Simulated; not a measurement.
All numbers below come from an electronic-structure code, DFT PBE, scalar-relativistic, plane waves, PAW. Settings: cutoff 420 eV, Γ-centred meshes spaced at most about 0.3 Å⁻¹, and about 0.25 Å⁻¹ or finer for metals (2π included), Gaussian smearing. No spin polarisation.

Temperature and zero-point effects are left out.

Compare these two cells of Li5Sn2, each relaxed at this level.

A.

```
CELL_PARAMETERS angstrom
5.53823 0.00000 0.00000
-2.76911 4.79624 0.00000
0.00000 0.00000 5.08377
ATOMIC_POSITIONS crystal
Li 0.50000 0.00000 0.50000
Li 0.00000 0.50000 0.50000
Li 0.50000 0.50000 0.50000
Li 0.00000 0.00000 0.76205
Li 0.00000 0.00000 0.23795
Sn 0.33333 0.66667 0.00000
Sn 0.66667 0.33333 0.00000
```

B.

```
CELL_PARAMETERS angstrom
2.35866 1.36177 6.59303
-2.35866 1.36177 6.59303
0.00000 -2.72355 6.59303
ATOMIC_POSITIONS crystal
Li 0.50000 0.50000 0.50000
Li 0.64558 0.64558 0.64558
Li 0.21410 0.21410 0.21410
Li 0.78590 0.78590 0.78590
Li 0.35442 0.35442 0.35442
Sn 0.92618 0.92618 0.92618
Sn 0.07382 0.07382 0.07382
```

Question: Which form is favoured at zero pressure, and by what margin per atom?

Answer: B is lower, by 188 meV/atom. A has space group P6/mmm (No. 191), 19.3 Å³/atom and no gap on its mesh; B has space group R-3m (No. 166), 18.2 Å³/atom and no gap. Counting all near atoms (those within 1.25 times the shortest distance at each site; a plus sign parts nearer from farther groups; a slash parts the counts of unlike sites), A has Li 1+1/12, Sn 15 and B has Li 8+6, Sn 8+6. The denser one is the lower, and pressure would at first widen the difference. Origin: A, invented; B, reached from a cell as deposited in COD, among other starts.

Cells relaxed within their symmetry can be saddle points.
